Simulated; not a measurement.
**SrTiO₃ — 87Sr NMR of the central transition**

Cell: an entry of the Crystallography Open Database (COD), ions relaxed with PBE at fixed cell.

```
Sr Ti O
1.0
    -2.75550    2.75550    3.89800
     2.75550   -2.75550    3.89800
     2.75550    2.75550   -3.89800
Sr Ti O
2 2 6
Direct
  0.75000 0.25000 0.50000
  0.25000 0.75000 0.50000
  0.00000 0.00000 0.00000
  0.50000 0.50000 0.00000
  0.25000 0.25000 0.00000
  0.75000 0.75000 0.00000
  0.72832 0.22832 0.95665
  0.22832 0.27168 0.50000
  0.27168 0.77168 0.04335
  0.77168 0.72832 0.50000
```

Sites (sets of like atoms) are named by element and the number of their first atom in this list.

All values are calculated (DFT, PBEsol, plane waves and PAW, scalar-relativistic, 420 eV cutoff, Γ-centred 8×8×8 k-points, Fermi–Dirac smearing 0.02 eV), not measured.

87Sr has I = 9/2 and Q = 305.0 mb (Pyykkö 2018); at 9.4 T its Larmor frequency is ν₀ = 17.4 MHz. Only the quadrupole interaction is simulated: positions count from each site's isotropic chemical shift, and shift anisotropy, dipolar and J coupling are left out.

Simulated pattern of one Sr site (static powder, Gaussian broadening 2 kHz):

| offset (kHz) | height |
| --- | --- |
| -31.97 | 0 |
| -30.65 | 10 |
| -29.34 | 69 |
| -28.02 | 100 |
| -26.71 | 71 |
| -25.40 | 54 |
| -24.08 | 46 |
| -22.77 | 41 |
| -21.45 | 38 |
| -20.14 | 35 |
| -18.83 | 33 |
| -17.51 | 32 |
| -16.20 | 31 |
| -14.88 | 29 |
| -13.57 | 29 |
| -12.26 | 28 |
| -10.94 | 28 |
| -9.63 | 27 |
| -8.31 | 27 |
| -7.00 | 27 |
| -5.69 | 26 |
| -4.37 | 26 |
| -3.06 | 26 |
| -1.74 | 26 |
| -0.43 | 25 |
| 0.88 | 21 |
| 2.20 | 21 |
| 3.51 | 22 |
| 4.83 | 23 |
| 6.14 | 23 |
| 7.45 | 25 |
| 8.77 | 26 |
| 10.08 | 29 |
| 11.40 | 33 |
| 12.71 | 38 |
| 14.02 | 50 |
| 15.34 | 71 |
| 16.65 | 49 |
| 17.97 | 7 |
| 19.28 | 0 |

Task: Which |C_Q| and η does the pattern imply?

Result: The pattern spans 45.3 kHz before broadening and its centre of gravity is at -8.70 kHz, which fixes P_Q; the places of the horns and steps fix η. That gives P_Q = 10.4 MHz, |C_Q| = 10.4 MHz and η = 0.00. The sign of C_Q can't be read from the pattern.

An axis of threefold or higher order runs through Sr, so V_zz lies along it and η is zero.

Without spin–orbit coupling (the program notes it for Sr) the gradients can shift by some per cent, and by up to a factor of two, as the program warns.

Hardware: 4 threads of AMD EPYC 9R45 (Zen 5) (x86_64; 16 cores open to the job, memory cap 8.0 GiB, no GPU), a shared host with a load of 0.4 a core. Wall time 2.9 s, CPU time 9.9 s, peak memory 0.74 GiB.
